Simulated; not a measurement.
Input and command of a calculation (plane waves; scalar-relativistic PAW potentials unless the input names others):

```yaml
crystal:
  lattice:
    - [2.863111, 2.863484, 5.714998]
    - [-2.86372, -2.863451, 5.71529]
    - [8.616371, -5.753196, 2.857094]
  atoms:
    - { symbol: P, position: [0.5571286267, 0.8872418756, 0.6131348587] }
    - { symbol: P, position: [0.4574602116, 0.3639304156, 0.8128275449] }
    - { symbol: P, position: [0.9689361399, 0.8678883394, 0.7998227737] }
    - { symbol: P, position: [0.3726714396, 0.8650804635, 0.9890117384] }
    - { symbol: P, position: [0.7931340173, 0.8849856749, 0.1853145023] }
    - { symbol: P, position: [0.6837336728, 0.3833643961, 0.3992530613] }
    - { symbol: P, position: [0.1801792542, 0.8864579573, 0.4136763402] }
    - { symbol: P, position: [0.0809181488, 0.3625107285, 0.6128597054] }
    - { symbol: P, position: [0.8717390526, 0.3658895126, 0.9849938874] }
    - { symbol: P, position: [0.2895689665, 0.385179795, 0.1892331702] }
    - { symbol: Ga, position: [0.1939019532, 0.9994066261, 0.612523129] }
    - { symbol: Ga, position: [0.0966845957, 0.4967478083, 0.8026635308] }
    - { symbol: Ga, position: [0.5949228283, 0.9978301078, 0.804456241] }
    - { symbol: Ga, position: [0.0047959907, 0.9979787342, 0.9873603695] }
    - { symbol: Ga, position: [0.5013199121, 0.498030338, 0.993199956] }
    - { symbol: In, position: [0.4032241494, 0.9999946757, 0.1940597078] }
    - { symbol: In, position: [0.298980997, 0.5011471719, 0.4044729714] }
    - { symbol: In, position: [0.7998623957, 0.0010239677, 0.4027789382] }
    - { symbol: In, position: [0.6939353217, 0.4999427788, 0.61249186] }
    - { symbol: In, position: [0.9072677757, 0.5007773288, 0.1860503906] }
basis:
  ecutwfc: 420
kpoints:
  mp_grid: { grid: [5, 5, 4] }
hamiltonian:
  xc: pbe
  hubbard: { sites: [{ species: P, l: p, u_eff: 20.0 }] }
scf:
  occupations: { method: gaussian, width: 0.02 }
  max_iter: 60
output:
  forces: true
  eigenvalues: true
  stress: true
```

```bash
dft run input.yaml --threads 4 --pin off --max-ram 9216MiB --backend cpu --events-out ev --progress --plain --runs-dir out
```

Abridged log:
```
Basis set: ecut = 420 eV, 9219 PW (Γ), exchange–correlation on 96×96×144 points (8 copies of the dense FFT grid, shifted against one another)
Bands: 110, of which v1, the nominal top of the filled ones, is band 90 counted from 1 (89 counted from 0)
Symmetry: 1 space group operations
k-points: 51 of 100 (time reversal used)
SCF iter   1: F=—  HF=-54319.209934 eV  |F-HF|=—  |Δ(HF+E_count)|=         —  Δρ=3.71e-2  dr2=7.61e0  ethr=3.10e-3  ⟨swp⟩=7.1  Hψ=24693  notcnv=0  defer=12
SCF iter   2: F=—  HF=-54329.348808 eV  |F-HF|=—  |Δ(HF+E_count)|=    1.01e1  Δρ=3.18e-2  dr2=7.40e0  ethr=3.10e-3  ⟨swp⟩=3.0  Hψ=8465  notcnv=0  defer=653
SCF iter   3: F=—  HF=-54339.017509 eV  |F-HF|=—  |Δ(HF+E_count)|=    9.67e0  Δρ=1.70e-2  dr2=2.40e0  ethr=3.10e-3  ⟨swp⟩=5.4  Hψ=11490  notcnv=0  defer=655
SCF iter   4: F=—  HF=-54339.244398 eV  |F-HF|=—  |Δ(HF+E_count)|=   2.27e-1  Δρ=4.24e-3  dr2=9.99e-2  ethr=1.33e-3  ⟨swp⟩=3.9  Hψ=9233  notcnv=0  defer=651
SCF iter   5: F=—  HF=-54339.292033 eV  |F-HF|=—  |Δ(HF+E_count)|=   4.76e-2  Δρ=2.05e-3  dr2=1.64e-2  ethr=5.55e-5  ⟨swp⟩=4.1  Hψ=11903  notcnv=0  defer=651
SCF iter   6: F=—  HF=-54339.283329 eV  |F-HF|=—  |Δ(HF+E_count)|=   8.70e-3  Δρ=6.95e-4  dr2=3.51e-3  ethr=9.11e-6  ⟨swp⟩=3.5  Hψ=10264  notcnv=0  defer=651
SCF iter   7: F=—  HF=-54339.287722 eV  |F-HF|=—  |Δ(HF+E_count)|=   4.39e-3  Δρ=1.86e-4  dr2=3.16e-4  ethr=1.95e-6  ⟨swp⟩=2.2  Hψ=9928  notcnv=0  defer=651
SCF iter   8: F=—  HF=-54339.288216 eV  |F-HF|=—  |Δ(HF+E_count)|=   4.94e-4  Δρ=7.31e-5  dr2=3.34e-5  ethr=1.75e-7  ⟨swp⟩=2.0  Hψ=8287  notcnv=0  defer=651
SCF iter   9: F=—  HF=-54339.288445 eV  |F-HF|=—  |Δ(HF+E_count)|=   2.29e-4  Δρ=3.07e-5  dr2=4.04e-6  ethr=1.86e-8  ⟨swp⟩=2.0  Hψ=10153  notcnv=0  defer=651
SCF iter  10: F=—  HF=-54339.288454 eV  |F-HF|=—  |Δ(HF+E_count)|=   9.30e-6  Δρ=2.37e-5  dr2=1.90e-6  ethr=2.24e-9  ⟨swp⟩=2.6  Hψ=9793  notcnv=0  defer=651
SCF iter  11: F=—  HF=-54339.288456 eV  |F-HF|=—  |Δ(HF+E_count)|=   2.02e-6  Δρ=1.60e-5  dr2=8.20e-7  ethr=1.05e-9  ⟨swp⟩=2.4  Hψ=9615  notcnv=0  defer=651
SCF iter  12: F=—  HF=-54339.288457 eV  |F-HF|=—  |Δ(HF+E_count)|=   6.70e-7  Δρ=5.49e-6  dr2=1.28e-7  ethr=4.55e-10  ⟨swp⟩=2.9  Hψ=9974  notcnv=0  defer=651
SCF iter  13: F=-54339.288457 eV  HF=-54339.288457 eV  |F-HF|=2.07e-9  |Δ(HF+E_count)|=   5.67e-7  Δρ=3.09e-6  dr2=5.36e-8  ethr=5.56e-11  ⟨swp⟩=15.8  Hψ=33475  notcnv=0
SCF 1 converged in 13 iterations: F = -54339.288457 eV  dr2 = 5.36e-8
SCF converged after 13 iterations
Free energy (F): -54339.288457 eV
Harris-Foulkes:  -54339.288457 eV  (|F-HF|=2.07e-9)
Internal energy: -54339.288457 eV  (E = F + TS)
E sigma→0 (E₀):  -54339.288457 eV
Fermi energy:    4.779860 eV
--- Forces (eV/Å), atoms counted from 1 ---
  atom   1  P      0.06933208     0.23424937     0.02893409
  atom   2  P     -0.11567122     0.10411259     0.10238202
  atom   3  P      0.03129599    -0.01587174    -0.03970221
  atom   4  P      0.08326678    -0.06934004     0.13683131
  atom   5  P      0.08268409    -0.09475646    -0.09070385
  atom   6  P      0.01768786    -0.01467784     0.04393232
  atom   7  P     -0.13450112     0.13035483    -0.09972402
  atom   8  P     -0.23865211    -0.06977895     0.03648944
  atom   9  P      0.08584608    -0.10095155     0.13738564
  atom  10  P      0.12212686    -0.10110286    -0.08621892
  atom  11  Ga    -0.13716426     0.11512701     0.08957041
  atom  12  Ga     0.02760748     0.09584432    -0.01718103
  atom  13  Ga    -0.09334880    -0.03467161    -0.02153075
  atom  14  Ga     0.07347765    -0.11313456     0.03504289
  atom  15  Ga     0.10533416    -0.07100633    -0.02602448
  atom  16  In     0.01904194    -0.05857200     0.02649097
  atom  17  In     0.03999283     0.07675474    -0.07914603
  atom  18  In    -0.05857969    -0.05673787    -0.05213100
  atom  19  In    -0.08768330     0.10810724    -0.05678180
  atom  20  In     0.10793522    -0.06397559    -0.06842934
--- Stress (GPa, compression-positive) ---
       -5.295723       0.079507       0.007266
        0.079507      -5.293636       0.003431
        0.007266       0.003431      -5.325613
  P = ⅓ Tr σ = -5.3050 GPa (-53.050 kbar)
Occupation matrices written to <dir>
```

Task: What is wrong with this input?

Result: The fault is an enormous or negative U (hamiltonian.hubbard: not typed → {"sites": [{"species": "P", "l": "p", "u_eff": 20.0}]}, the first being the value of the sound run). Setting it back cures it. The run converged all the same, with an energy at zero smearing 6.4 eV/atom above the reference's (the Hamiltonian itself differs), pressure -5.30 GPa, largest force 0.251 eV/Å, gap on the mesh 4.06 eV, so convergence alone doesn't show that an input is right. A reference run from the same start on usual settings converged with pressure 0.05 GPa, largest force 0.017 eV/Å, gap on the mesh 0.80 eV.

Time: 3.1 min on 4 threads of Arm Neoverse V1 (shared host), peak memory 3.7 GiB.